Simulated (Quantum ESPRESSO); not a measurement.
# ZnS (F-43m): phonons by linear response, part 3 of 5

How does ZnS (F-43m) vibrate, and is this structure a minimum?

Quantum ESPRESSO 7.5; DFT LDA, scalar-relativistic, plane waves, PseudoDojo norm-conserving pseudopotentials.

So far, highest frequency (cm⁻¹): step 7 (interpolated phonon bands) 347.

The database entry behind the starting cell differs from later determinations by our own check (about 0.1 % short), so it need not match the best structure at ambient conditions.

## 8. Density of states

Sums over the zone need many more wavevectors than were solved, so the interpolation is sampled on a dense mesh.

Contents of matdyn.in:

```
 &input
    asr='simple',
    flfrc='x.fc',
    dos=.true.,
    fldos='x.dos',
    nk1=15,
    nk2=15,
    nk3=15,
    deltaE=1.0,
 /
```

The run is started by

```bash
> matdyn.x -in matdyn.in > matdyn.out
```

Numbers of over 12 decimals in the logs are rounded to 6 here.

Log:

```text
[banner, memory and clock lines left out]
Program MATDYN v.7.5

 mass for atomic type   1 not given; uses mass from file x.fc
 mass for atomic type   2 not given; uses mass from file x.fc
```

Run time: 3.4 s. Hardware: 1 thread of Intel Xeon Platinum 8375C at 2.90GHz (Ice Lake), shared host.

Numbers from this step:

* share of modes beyond 3i cm⁻¹ on the dense interpolated mesh: 0
* zero-point energy per atom: 40.79 meV
* heat capacity at 300 K: 22.37 J/(mol atoms K)
* vibrational entropy at 300 K: 29.13 J/(mol atoms K)

The phonon density of states has structure finer than the step of the table below, so its rows give means over 10 cm⁻¹, whole bins alone (the curve runs from 0 to 348 cm⁻¹). Peaks (cm⁻¹: height): total 92.0: 0.0411, 188.0: 0.0491, 316.0: 0.119, 340.0: 0.159; S 316.0: 0.101, 340.0: 0.139; Zn 92.0: 0.0327, 134.0: 0.0186, 188.0: 0.0466, 314.0: 0.0209, 340.0: 0.0205.

Tetrahedra. Table of phonon density of states by wavenumber; means over each step; values in 1/cm⁻¹/cell:

| wavenumber (cm⁻¹) | total | S | Zn |
| --- | --- | --- | --- |
| 10 | 9.6e-5 | 3.4e-5 | 6.8e-5 |
| 20 | 7.3e-4 | 2.4e-4 | 5.0e-4 |
| 30 | 0.00181 | 5.7e-4 | 0.00124 |
| 40 | 0.00393 | 0.00119 | 0.00273 |
| 50 | 0.00724 | 0.00211 | 0.00513 |
| 60 | 0.0132 | 0.00362 | 0.00957 |
| 70 | 0.0275 | 0.00699 | 0.0206 |
| 80 | 0.0354 | 0.00824 | 0.0272 |
| 90 | 0.0379 | 0.00794 | 0.0300 |
| 100 | 0.0233 | 0.00468 | 0.0186 |
| 110 | 0.0165 | 0.00335 | 0.0132 |
| 120 | 0.0176 | 0.00342 | 0.0142 |
| 130 | 0.0200 | 0.00377 | 0.0162 |
| 140 | 0.00635 | 0.00125 | 0.00509 |
| 150 | 0.00405 | 8.2e-4 | 0.00324 |
| 160 | 0.00576 | 0.00102 | 0.00475 |
| 170 | 0.00897 | 0.00128 | 0.00770 |
| 180 | 0.0177 | 0.00166 | 0.0160 |
| 190 | 0.0369 | 0.00184 | 0.0351 |
| 200 | 0.0109 | 4.3e-4 | 0.0105 |
| 210 | 0.00398 | 9.0e-5 | 0.00389 |
| 220 | 2.0e-4 | 1.0e-6 | 2.0e-4 |
| 230 | 0 | 0 | 0 |
| 240 | 0 | 0 | 0 |
| 250 | 0 | 0 | 0 |
| 260 | 0 | 0 | 0 |
| 270 | 0 | 0 | 0 |
| 280 | 0 | 0 | 0 |
| 290 | 0.00340 | 0.00233 | 0.00107 |
| 300 | 0.0322 | 0.0232 | 0.00904 |
| 310 | 0.0864 | 0.0672 | 0.0192 |
| 320 | 0.0730 | 0.0615 | 0.0114 |
| 330 | 0.00513 | 0.00432 | 8.0e-4 |
| 340 | 0.0874 | 0.0764 | 0.0110 |

Harmonic thermodynamic functions per atom, summed over the density of states scaled to three modes an atom; melting is ignored. Thermodynamic functions:

| T (K) | F_vib (meV/atom) | S (J/mol-atom/K) | C_V (J/mol-atom/K) |
| --- | --- | --- | --- |
| 0 | 40.79 | 0 | 0 |
| 50 | 40.31 | 3.073 | 5.827 |
| 100 | 37.14 | 9.218 | 12.43 |
| 200 | 21.49 | 20.54 | 19.8 |
| 300 | -4.46 | 29.13 | 22.37 |
| 400 | -38.22 | 35.73 | 23.43 |
| 500 | -78.09 | 41.03 | 23.95 |
| 600 | -123 | 45.42 | 24.25 |
| 700 | -172 | 49.17 | 24.43 |
| 800 | -224.7 | 52.44 | 24.55 |
| 900 | -280.6 | 55.34 | 24.63 |
| 1000 | -339.3 | 57.94 | 24.69 |

At 300 K the heat capacity has reached 90 % of the Dulong-Petit value.

## 9. Zone-centre analysis

A rigid shift of the crystal must cost nothing, but grids and finite bases break this; the acoustic sum rule is imposed before the matrix is diagonalised again. With Born charges the intensities follow, and the static dielectric tensor.

Contents of dynmat.in:

```
 &input
    fildyn='x.dyn1',
    asr='simple',
    fileig='dynmat.eig',
    lperm=.true.,
 /
```

The run is started by

```bash
> dynmat.x -in dynmat.in > dynmat.out
```

Log:

```text
[banner, memory and clock lines left out]
Program DYNMAT v.7.5

     Reading Dynamical Matrix from file x.dyn1
     ...Force constants read
     ...epsilon and Z* read
     A direction for q was not specified:TO-LO splitting will be absent

     Polarizability (A^3 units)
     multiply by 0.363500 for Clausius-Mossotti correction
        15.536487    0.000000    0.000000
         0.000000   15.536487    0.000000
         0.000000    0.000000   15.536487

     IR activities are in (D/A)^2/amu units

# mode   [cm-1]    [THz]      IR
    1      0.00    0.0000    0.0000
    2      0.00    0.0000    0.0000
    3      0.00    0.0000    0.0000
    4    291.20    8.7298    3.9139
    5    291.20    8.7298    3.9139
    6    291.20    8.7298    3.9139

Electronic dielectric permittivity tensor (relative, adimensional)
         6.253084    0.000000    0.000000
         0.000000    6.253084    0.000000
         0.000000    0.000000    6.253084

 ... with zone-center polar mode contributions
         8.901851    0.000000    0.000000
         0.000000    8.901851    0.000000
         0.000000    0.000000    8.901851
```

Run time: 0.61 s. Hardware: 1 thread.

Numbers from this step:

| Quantity | Value |
| --- | --- |
| mean static dielectric constant | 8.902 |

Unit eigenvectors of the mass-weighted matrix after the sum rule; no LO-TO term. Modes at Γ, with each element's share of the kinetic energy:

| mode | frequency (cm⁻¹) | symmetry | Zn % | S % |
| --- | --- | --- | --- | --- |
| 1 | 0.0 | acoustic | 67 | 33 |
| 2 | 0.0 | acoustic | 67 | 33 |
| 3 | 0.0 | acoustic | 67 | 33 |
| 4 | 291.2 | T2 | 33 | 67 |
| 5 | 291.2 | T2 | 33 | 67 |
| 6 | 291.2 | T2 | 33 | 67 |

Displacements in mode 4 (291.2 cm⁻¹), the largest set to 1:
```
Zn1  0.00 -0.49  0.00
S2   0.00  1.00  0.00
```

Degenerate modes summed, no LO-TO term. Lines of the infrared spectrum (strongest = 100):

| position (cm⁻¹) | lines merged | label | IR intensity, relative |
| --- | --- | --- | --- |
| 291 | 3 | T2 | 100 |

Static dielectric tensor (ions relaxed, fixed cell):

```
8.90 0.00 0.00
0.00 8.90 0.00
0.00 0.00 8.90
```

The rule moves no optical mode by more than 0.1 cm⁻¹.

## 10. Sum rules set otherwise (asr no)

Without the rule the raw error of the acoustic modes shows.

Contents of dynmat.in:

```
 &input
    fildyn='x.dyn1',
    asr='no',
    fileig='dynmat.eig',
    lperm=.true.,
 /
```

The run is started by

```bash
> dynmat.x -in dynmat.in > dynmat.out
```

Log:

```text
[banner, memory and clock lines left out]
Program DYNMAT v.7.5

     Reading Dynamical Matrix from file x.dyn1
     ...Force constants read
     ...epsilon and Z* read
     A direction for q was not specified:TO-LO splitting will be absent

     Polarizability (A^3 units)
     multiply by 0.363500 for Clausius-Mossotti correction
        15.536487    0.000000    0.000000
         0.000000   15.536487    0.000000
         0.000000    0.000000   15.536487

     IR activities are in (D/A)^2/amu units

# mode   [cm-1]    [THz]      IR
    1     -2.73   -0.0820    0.0000
    2     -2.73   -0.0820    0.0000
    3     -2.73   -0.0820    0.0000
    4    291.19    8.7296    3.9167
    5    291.19    8.7296    3.9167
    6    291.19    8.7296    3.9167

Electronic dielectric permittivity tensor (relative, adimensional)
         6.253084    0.000000    0.000000
         0.000000    6.253084    0.000000
         0.000000    0.000000    6.253084

 ... with zone-center polar mode contributions
         8.903893    0.000000    0.000000
         0.000000    8.903893    0.000000
         0.000000    0.000000    8.903893
```

Elapsed: 0.62 s, on 1 thread.

Numbers from this step:

```
mean static dielectric constant : 8.904
```

Zone-centre frequencies as printed; negative means imaginary. Modes:

| mode | frequency (cm⁻¹) |
| --- | --- |
| 1 | -2.73 |
| 2 | -2.73 |
| 3 | -2.73 |
| 4 | 291.2 |
| 5 | 291.2 |
| 6 | 291.2 |

Against the first rule no mode moves by more than 2.8 cm⁻¹.

## 11. Sum rules set otherwise: a sum rule for molecules or wires on a crystal

This rule also removes rotations, which suits molecules and not a crystal; it is tried to see the harm.

Contents of dynmat.in:

```
 &input
    fildyn='x.dyn1',
    asr='zero-dim',
    fileig='dynmat.eig',
    lperm=.true.,
 /
```

The run is started by

```bash
> dynmat.x -in dynmat.in > dynmat.out
```

Log:

```text
[banner, memory and clock lines left out]
Program DYNMAT v.7.5

     Reading Dynamical Matrix from file x.dyn1
     ...Force constants read
     ...epsilon and Z* read
     Acoustic Sum Rule: || Z*(ASR) - Z*(orig)|| =    3.820640E+00
     Acoustic Sum Rule: ||dyn(ASR) - dyn(orig)||=    3.904491E-01
     A direction for q was not specified:TO-LO splitting will be absent

     Polarizability (A^3 units)
     multiply by 0.363500 for Clausius-Mossotti correction
        15.536487    0.000000    0.000000
         0.000000   15.536487    0.000000
         0.000000    0.000000   15.536487

     IR activities are in (D/A)^2/amu units

# mode   [cm-1]    [THz]      IR
    1     -0.00   -0.0000    0.0000
    2      0.00    0.0000    0.0000
    3      0.00    0.0000    0.0000
    4      0.00    0.0000    0.0000
    5      0.00    0.0000    0.0000
    6    291.18    8.7294    3.9139

Electronic dielectric permittivity tensor (relative, adimensional)
         6.253084    0.000000    0.000000
         0.000000    6.253084    0.000000
         0.000000    0.000000    6.253084

 ... with zone-center polar mode contributions
         7.136094   -0.883010   -0.883010
        -0.883010    7.136094    0.883010
        -0.883010    0.883010    7.136094
```

Elapsed: 0.59 s, on 1 thread.

The program raised no error, yet the settings are not those of a careful run.

The fault: a sum rule for molecules or wires on a crystal; 2 optical modes are projected out to zero frequency, as if they were rotations, and the static dielectric tensor is spoilt.

For a crystal the rule has to be 'simple' or 'crystal'.

Zone-centre frequencies as printed; negative means imaginary. Modes:

| mode | frequency (cm⁻¹) |
| --- | --- |
| 1 | 0 |
| 2 | 0 |
| 3 | 0 |
| 4 | 0 |
| 5 | 0 |
| 6 | 291.2 |

## 12. The LO-TO splitting (1 0 0)

A longitudinal polar mode sets up a macroscopic field that stiffens it; the term hangs on the direction from which q goes to zero.

Contents of dynmat.in:

```
 &input
    fildyn='x.dyn1',
    asr='simple',
    fileig='dynmat.eig',
    q(1)=1.0,
    q(2)=0.0,
    q(3)=0.0,
 /
```

The run is started by

```bash
> dynmat.x -in dynmat.in > dynmat.out
```

Log:

```text
[banner, memory and clock lines left out]
Program DYNMAT v.7.5

     Reading Dynamical Matrix from file x.dyn1
     ...Force constants read
     ...epsilon and Z* read

     Polarizability (A^3 units)
     multiply by 0.363500 for Clausius-Mossotti correction
        15.536487    0.000000    0.000000
         0.000000   15.536487    0.000000
         0.000000    0.000000   15.536487

     IR activities are in (D/A)^2/amu units

# mode   [cm-1]    [THz]      IR
    1     -0.00   -0.0000    0.0000
    2      0.00    0.0000    0.0000
    3      0.00    0.0000    0.0000
    4    291.20    8.7298    3.9139
    5    291.20    8.7298    3.9139
    6    347.44   10.4159    3.9139
```

Run time: 0.6 s. Hardware: 1 thread.

Read from the output:

* highest mode moved by the LO-TO term: 347.4 cm⁻¹

Zone-centre frequencies as printed; negative means imaginary. Modes:

| mode | frequency (cm⁻¹) |
| --- | --- |
| 1 | 0 |
| 2 | 0 |
| 3 | 0 |
| 4 | 291.2 |
| 5 | 291.2 |
| 6 | 347.4 |

The field moves one mode, from 291 to 347 cm⁻¹; the others stay.

## 13. The dispersion under another sum rule (asr all)

The sum rule corrects the force constants themselves, so it can shift branches at any wavevector, low ones most.

Contents of matdyn.in:

```
 &input
    asr='all',
    flfrc='x.fc',
    flfrq='x.freq',
    flvec='x.modes',
    q_in_band_form=.true.,
    q_in_cryst_coord=.true.,
 /
8
  0.0000000   0.0000000   0.0000000   8  ! GAMMA
 -0.0000000   0.5000000   0.5000000   8  ! X
  0.0000000   0.6250000   0.3750000   1  ! U
 -0.3750000   0.3750000  -0.0000000   8  ! K
  0.0000000   0.0000000   0.0000000   8  ! GAMMA
 -0.0000000   0.5000000  -0.0000000   8  ! L
 -0.2500000   0.5000000   0.2500000   8  ! W
 -0.0000000   0.5000000   0.5000000   1  ! X
```

The run is started by

```bash
> matdyn.x -in matdyn.in > matdyn.out
```

Log:

```text
[banner, memory and clock lines left out]
Program MATDYN v.7.5

 mass for atomic type   1 not given; uses mass from file x.fc
 mass for atomic type   2 not given; uses mass from file x.fc

     WARNING: To use asr = 'all' for infrared-active solids, i.e., solids with nonzero
     Born effective charge, one must set read_lr = .true. in the matdyn.x input. Also,
     the flfrc file must have been constructed with write_lr = .true. in the q2r.x input.
     If the system is infrared inactive and you have nonzero Born effective charge due to
     numerical noise, you can ignore this warning.

 Norm of the difference between old and new effective charges:    3.311e-17

 Huang before:    1   1   1   2,   residual stress:   0.000000
 Huang before:    1   1   1   3,   residual stress:  -0.000000
 Huang before:    1   1   2   2,   residual stress:   0.000000
 Huang before:    1   1   2   3,   residual stress:   0.000000
 Huang before:    1   1   3   3,   residual stress:   0.000000
 Huang before:    1   2   1   3,   residual stress:  -0.000000
 Huang before:    1   2   2   2,   residual stress:  -0.000000
 Huang before:    1   2   2   3,   residual stress:   0.000000
 Huang before:    1   2   3   3,   residual stress:  -0.000000
 Huang before:    1   3   2   2,   residual stress:   0.000000
 Huang before:    1   3   2   3,   residual stress:   0.000000
 Huang before:    1   3   3   3,   residual stress:   0.000000
 Huang before:    2   2   2   3,   residual stress:   0.000000
 Huang before:    2   2   3   3,   residual stress:   0.000000
 Huang before:    2   3   3   3,   residual stress:  -0.000000

 Norm of the difference between old and new force-constants:   2.88882e-05

   You are using asr="all", please consider citing C. Lin, S. Ponc\'e and N. Marzari, npj Comput Mater 8, 236 (2022).
```

The job ended after 0.61 s (1 thread).

At the labelled points the branches move by no more than 0.2 cm⁻¹. The log warns that this rule wants the long-range part of the force constants stored apart (write_lr, read_lr) in a polar crystal, which was not done.

## 14. Self-consistent run for the response, volume × 0.97

Bonds stiffen under compression, so frequencies follow the volume; the atoms are not relaxed anew.

Contents of scf.in:

```
 &control
    calculation='scf',
    prefix='x',
    outdir='./tmp',
    pseudo_dir='./pseudo',
    tprnfor=.true.,
    tstress=.true.,
 /
 &system
    ibrav=2,
    celldm(1)=9.90966302,
    nat=2,
    ntyp=2,
    ecutwfc=92.0,
    occupations='fixed',
    nbnd=15,
 /
 &electrons
    conv_thr=1.0d-12,
    mixing_beta=0.7,
    electron_maxstep=100,
 /
ATOMIC_SPECIES
 Zn     65.3800  Zn.upf
 S      32.0600  S.upf
ATOMIC_POSITIONS crystal
 Zn     0.250000000   0.250000000   0.250000000
 S      0.000000000   0.000000000   0.000000000
K_POINTS automatic
 10 10 10 0 0 0
```

The run is started by

```bash
> OMP_NUM_THREADS=1 mpirun -n 4 pw.x -nk 4 -in scf.in > scf.out
```

Log:

```text
[banners, grids, parts of the stress and lines that vanish by symmetry left out]
[banner, memory and clock lines left out]
Program PWSCF v.7.5

[...]
kinetic-energy cutoff     =      92.0000  Ry
     charge density cutoff     =     368.0000  Ry
     scf convergence threshold =      1.0E-12
[...]
Exchange-correlation= SLA  PW   NOGX NOGC
                           (   1   4   0   0   0   0   0)
[...]
24 Sym. Ops. (no inversion) found
[...]
number of k points=    47
[...]
End of self-consistent calculation
[...]
highest occupied, lowest unoccupied level (ev):     8.4090   10.6704
!    total energy              =    -440.08002724 Ry
[...]
convergence has been achieved in  10 iterations
[...]
atom    1 type  1   force =     0.00000000    0.00000000   -0.00000000
     atom    2 type  2   force =     0.00000000    0.00000000    0.00000000
     Total force =     0.000000     Total SCF correction =     0.000000
[...]
total   stress  (Ry/bohr**3)                   (kbar)     P=       27.73
[...]
XML data file, charge density, pseudopotentials, collected wavefunctions
```

It took 13 s on 4 MPI ranks; 50 s of CPU time.

Numbers from this step:

| Property | Result |
| --- | --- |
| volume per atom | 18.03 Å³ |
| pressure | 2.773 GPa |
| gap on the k-mesh | 2.261 eV |

(Part 3 of 5 ends here.)

[Host names and launcher messages were left out of these logs when they were recorded.]

[Logs are printed without paths, hosts, clocks, repeated set-up lines and the standing remarks that a program may print on its own settings, such as how far it seeks lower states.]

[Hosts, paths, dates, database ids (printed as entryN), source tags and the programs' standing remarks are cut or masked in the printed files.]
